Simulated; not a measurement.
Relaxed free-standing sheet of LuN:

```
Lu N
1.0
     3.20092    0.00000    0.00000
     0.00000    3.20092    0.00000
     0.00000    0.00000   28.00000
Lu N
1 1
Direct
  0.00000 0.00000 0.50000
  0.50000 0.50000 0.50000
```

Theory: DFT PBE+D3(BJ), scalar-relativistic, plane waves, PAW. Cutoff 420 eV; k points 14×14×1 on the computed 2-atom cell (Γ-centred); Gaussian smearing, width 0.10 eV; no spin polarisation. No periodic images along c.

| Quantity | Value |
| --- | --- |
| Band gap on the sampled k points | none (metal or semimetal) |
| Work function | 2.82 eV |
| Bader charges (e) | Lu1 1.89, N2 -1.89 |

Spin-orbit coupling is left out, which matters for the bands of heavy elements. The sheet is a generated trial structure of the square type, which may not exist.

Timing: the PBE+D3(BJ) single point behind this (2 atoms in its input) took 45 s of wall time on 2 threads of Arm Neoverse V1, with a peak memory of 0.74 GiB. The host was shared, and the program was a development build.
